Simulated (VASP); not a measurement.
# BAs in VASP: a series of runs, part 2 of 2

VASP 6.6.1. Earlier steps stand in the parts before.

## 4. Single point, PBE

File INCAR:

```
SYSTEM = BAs
ALGO     = Normal         ! electronic algorithm
DIPOL    = 0.5 0.5 0.378
EDIFF    = 1E-6           ! SCF threshold, eV
ENCUT    = 520            ! plane-wave cutoff, eV
GGA      = PE             ! functional
IDIPOL   = 3            
ISIF     = 2              ! what is computed and relaxed
ISMEAR   = 0              ! smearing method
LASPH    = .True.         ! aspherical terms in the spheres
LCHARG   = .False.        ! write CHGCAR
LDIPOL   = .True.       
LREAL    = .False.        ! projectors in reciprocal space
LWAVE    = .False.        ! write WAVECAR
NBANDS   = 11             ! bands
NELM     = 100            ! most SCF steps
PREC     = Accurate       ! precision mode
SIGMA    = 0.02           ! smearing width, eV
```

File KPOINTS:

```
k-points
0
Gamma
  9 9 1
  0 0 0
```

File POSCAR:

```
BAs
1.0
    3.3843615568      0.0000002956      0.0000000000
   -1.6921810344      2.9309429359      0.0000000000
    0.0000000000      0.0000000000     23.8000000000
B As
1 1
Direct
    0.3333333333      0.6666666667      0.3781512605
    0.6666666667      0.3333333333      0.3781512605
```

Potentials or basis: VASP PAW PBE potentials, release 64 (B, As).

Command:

```console
cat potpaw_PBE.64/B/POTCAR potpaw_PBE.64/As/POTCAR > POTCAR
mpirun -np 1 vasp_std > vasp.out
```

OUTCAR:

```text
SYSTEM = BAs
   EDIFF = 1E-6
   ENCUT = 520
   GGA = PE
   ISIF = 2
   ISMEAR = 0
   LASPH = .True.
   LREAL = .False.
   NELM = 100
   PREC = Accurate

 ion  position               nearest neighbor table
   1  0.333  0.667  0.378-   2 1.95   2 1.95   2 1.95
   2  0.667  0.333  0.378-   1 1.95   1 1.95   1 1.95

  LATTYP: Found a hexagonal cell.
 ALAT       =     3.3843615568
 C/A-ratio  =     7.0323455696

  Lattice vectors:

 A1 = (   3.3843615568,   0.0000002956,   0.0000000000)
 A2 = (  -1.6921810344,   2.9309429359,   0.0000000000)
 A3 = (   0.0000000000,   0.0000000000,  23.8000000000)

Analysis of symmetry for initial positions (statically):
=====================================================================
 Subroutine PRICEL returns:
 Original cell was already a primitive cell.

 Routine SETGRP: Setting up the symmetry group for a
 hexagonal supercell.

 Subroutine GETGRP returns: Found 12 space group operations
 (whereof  6 operations were pure point group operations)
 out of a pool of 24 trial point group operations.

The static configuration has the point symmetry C_3v.
 The point group associated with its full space group is D_3h.

Analysis of symmetry for dynamics (positions and initial velocities):
=====================================================================
 Subroutine PRICEL returns:
 Original cell was already a primitive cell.

 Routine SETGRP: Setting up the symmetry group for a
 hexagonal supercell.

 Subroutine GETGRP returns: Found 12 space group operations
 (whereof  6 operations were pure point group operations)
 out of a pool of 24 trial point group operations.

The dynamic configuration has the point symmetry C_3v.
 The point group associated with its full space group is D_3h.

 Subroutine INISYM returns: Found 12 space group operations
 (whereof  6 operations are pure point group operations),
 and found     1 'primitive' translations

----------------------------------------------------------------------------------------

                                     Primitive cell

  volume of cell :     236.0810

[... 116 lines left out ...]
 number of electron       8.0000000 magnetization

 dipolmoment           0.000000      0.000000      0.000001 electrons x Angstroem

 Free energy of the ion-electron system (eV)
  ---------------------------------------------------
  ext. energy  EPLUGINS =         0.00000000
  ---------------------------------------------------
  free energy    TOTEN  =       -10.64208038 eV

  energy without entropy =      -10.64208038  energy(sigma->0) =      -10.64208038

 E-fermi :  -3.5328     XC(G=0):  -1.8236

 val. band max:       -3.6659021151   @ k =   0.3333   0.3333   0.0000
 cond. band min:      -2.9201915032   @ k =   0.3333   0.3333   0.0000
 fundamental gap:      0.7457106120
 Fermi energy:        -3.5328224498

 k-point     1 :       0.0000    0.0000    0.0000
  band No.  band energies     occupation
      1     -17.4821      2.00000
      2      -7.5904      2.00000
      3      -5.1982      2.00000
      4      -5.1982      2.00000
      5      -0.0666      0.00000
      6       0.1384      0.00000
      7       0.9774      0.00000
      8       1.1434      0.00000
      9       1.1434      0.00000
     10       1.2972      0.00000
     11       1.9062      0.00000
[... 141 lines left out ...]
 k-point    12 :       0.3333    0.3333    0.0000
  band No.  band energies     occupation
      1     -14.5844      2.00000
      2     -11.5661      2.00000
      3      -9.6517      2.00000
      4      -3.6659      2.00000
      5      -2.9202      0.00000
      6       2.7316      0.00000
      7       2.9216      0.00000
      8       4.7827      0.00000
      9       5.4580      0.00000
     10       5.8252      0.00000
     11       6.2227      0.00000

------------------------ aborting loop because EDIFF is reached ----------------------------------------

 vacuum level on the upper side and lower side of the slab       (xc-potential included)        -0.008        -0.008

  FORCE on cell =-STRESS in cart. coord.  units (eV):
  Direction    XX          YY          ZZ          XY          YZ          ZX
  --------------------------------------------------------------------------------------
  -------------------------------------------------------------------------------------
  Total        0.1919923      0.1919923     -0.0053978     -0.0000000      0.0000000      0.0000000
  in kB        1.3029664      1.3029664     -0.0366325     -0.0000000      0.0000000      0.0000000
  external PRESSURE =       0.8564334 kB  Pullay stress =       0.0000000 kB

 VOLUME and BASIS-vectors are now :
 -----------------------------------------------------------------------------
  energy-cutoff  :      520.00
  volume of cell :      236.08
      direct lattice vectors                 reciprocal lattice vectors
     3.384361557  0.000000296  0.000000000     0.295476690  0.170593581  0.000000000
    -1.692181034  2.930942936  0.000000000    -0.000000030  0.341187110  0.000000000
     0.000000000  0.000000000 23.800000000     0.000000000  0.000000000  0.042016807

 POSITION                                       TOTAL-FORCE (eV/Angst)
 -----------------------------------------------------------------------------------
     -0.00000      1.95396      9.00000         0.000000     -0.000000     -0.000000
      1.69218      0.97698      9.00000        -0.000000      0.000000      0.000000
 -----------------------------------------------------------------------------------
    total drift:                               -0.000000      0.000000      0.000002

  FREE ENERGIE OF THE ION-ELECTRON SYSTEM (eV)
  ---------------------------------------------------
  free  energy   TOTEN  =       -10.6420803763 eV

  energy  without entropy=      -10.6420803763  energy(sigma->0) =      -10.64208038

 vacuum level on the upper side and lower side of the slab         1.226         1.226
```

It took 42 s on 1 thread of Intel Xeon Platinum 8488C (Sapphire Rapids), shared host; peak memory 0.35 GiB.

What came out:

```yaml
Free_energy: -10.6421 eV
Band_gap_on_the_k_mesh: 0.75 eV, direct
```

PBE gaps usually lie below the measured ones, often by a third to a half.
